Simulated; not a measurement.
These are results of DFT PBE, scalar-relativistic, plane waves, PAW, and for the lanthanide a 4f-in-core norm-conserving potential, in the program, not measurements. Settings: cutoff 630 eV, Γ-centred meshes spaced at most about 0.3 Å⁻¹, and about 0.25 Å⁻¹ or finer for metals (2π included), Gaussian smearing. No spin polarisation.

All energies are static (0 K, no zero-point motion).

Question: Which of these relaxed structures of DyBe2F2 is the lowest in energy?
1.

Space group Cmmm (No. 65). a = 3.805 Å, b = 10.647 Å, c = 5.795 Å, α = 90.00°, β = 90.00°, γ = 90.00°
```
atom  site  symmetry       x       y       z
  Dy    2d       mmm  0.0000  0.0000  0.5000
  Be    4j       m2m  0.0000  0.2712  0.5000
   F    4l       mm2  0.5000  0.0000  0.7154
```

2.

Space group P4/mmm (No. 123). a = 3.903 Å, b = 3.903 Å, c = 4.307 Å, α = 90.00°, β = 90.00°, γ = 90.00°
| atom | site | symmetry | x | y | z |
| --- | --- | --- | --- | --- | --- |
| Dy | 1a | 4/mmm | 0.0000 | 0.0000 | 0.0000 |
| Be | 2h | 4mm | 0.5000 | 0.5000 | 0.7771 |
| F | 2e | mmm. | 0.5000 | 0.0000 | 0.5000 |

3.

Space group P6/mmm (No. 191). a = 3.977 Å, b = 3.977 Å, c = 8.059 Å, α = 90.00°, β = 90.00°, γ = 120.00°
```json
{"atom": "Dy", "site": "1b", "symmetry": "6/mmm", "x": "0.0000", "y": "0.0000", "z": "0.5000"}
{"atom": "Be", "site": "2e", "symmetry": "6mm", "x": "0.0000", "y": "0.0000", "z": "0.8680"}
{"atom": "F", "site": "2d", "symmetry": "-6m2", "x": "0.3333", "y": "0.6667", "z": "0.5000"}
```

4.

Space group P-6m2 (No. 187). a = 4.896 Å, b = 4.896 Å, c = 6.675 Å, α = 90.00°, β = 90.00°, γ = 120.00°
```csv
atom,site,symmetry,x,y,z
Dy,1a,-6m2,0.0000,0.0000,0.0000
Be,1e,-6m2,0.6667,0.3333,0.0000
Be,1d,-6m2,0.3333,0.6667,0.5000
F,2g,3m.,0.0000,0.0000,0.6938
```

Answer: 1. The next of these, cell 3, lies 175 meV/atom higher. Counting F atoms around Be and Dy (those within 1.25 times the shortest such distance or 1.15 times the sum of covalent radii, 1.27 where that leaves under three; the shortest distance is added where it exceeds 1.18 times the sum of covalent radii; a slash parts the counts of unlike sites): cell 1 has Dy 4, Be 2 from 2.7 Å; cell 3 has Dy 6, Be 6 from 3.8 Å; cell 2 has Dy 8, Be 4 from 2.3 Å; cell 4 has Dy 2, Be 6 from 3.1 Å/6 from 3.5 Å. All come from invented guesses.

Weakly bound directions are ill-defined at this level, which has no dispersion term (Cmmm, P-6m2), and this can change margins and order among such cells. In Cmmm, P6/mmm, P4/mmm, P-6m2 an odd number of valence electrons (the lanthanide is held trivalent, its 4f shell in the core) allows no gap without spin; another valence of the lanthanide, a larger cell or a magnetic state could open one. Be atoms have no neighbour within bonding distance in P-6m2, so such a cell has in effect fallen apart. Cells relaxed within their symmetry can be saddle points. Some structure types and database cells were kept out of the candidates from the start, so a known form may be missing.

The lanthanide is trivalent by construction, without f bands, f moments or other valences.
